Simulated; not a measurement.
# What DFT gives for CaPb$_{3}$

```
Pb Ca
1.0
     4.81154    0.00000    0.00000
     0.00000    4.81154    0.00000
     0.00000    0.00000    4.81154
Pb Ca
3 1
Direct
  0.00000 0.50000 0.50000
  0.50000 0.00000 0.50000
  0.50000 0.50000 0.00000
  0.00000 0.00000 0.00000
```

Single point with PBE, no spin polarisation. Cutoff 420 eV, PAW datasets, 7×7×7 Γ-centred k mesh, fermi-dirac filling (width 0.1303 eV).

- Formation energy: -0.28 eV an atom against the elements' usual phases (free molecules for gases, crystals otherwise, with no correction for O₂ or N₂), so it is bound against them; other compounds may still compete. Relaxing would lower it.
- Electronic structure: It is a metal, with about 1.2 states/eV a cell as the mean within 0.25 eV of the Fermi level, mostly Pb p (78 %).
- Forces: The forces vanish by the symmetry of the sites.
- Charges: Bader charges in e: Ca +1.24, Pb -0.41. In the mean Ca gives up most and Pb takes most.
- Stress: The pressure is 4.4 GPa (compression positive), so with the atoms held at these fractions the cell would first expand.

Origin: a known structure type with other elements, at an estimated volume, so it need not be a known compound.

It took 29 s on 1 thread of Arm Neoverse V1, with other jobs on the host, peak memory 0.5 GiB, starting from a saved density. The time holds forces, stress, Bader, DOS, bands, ELF.
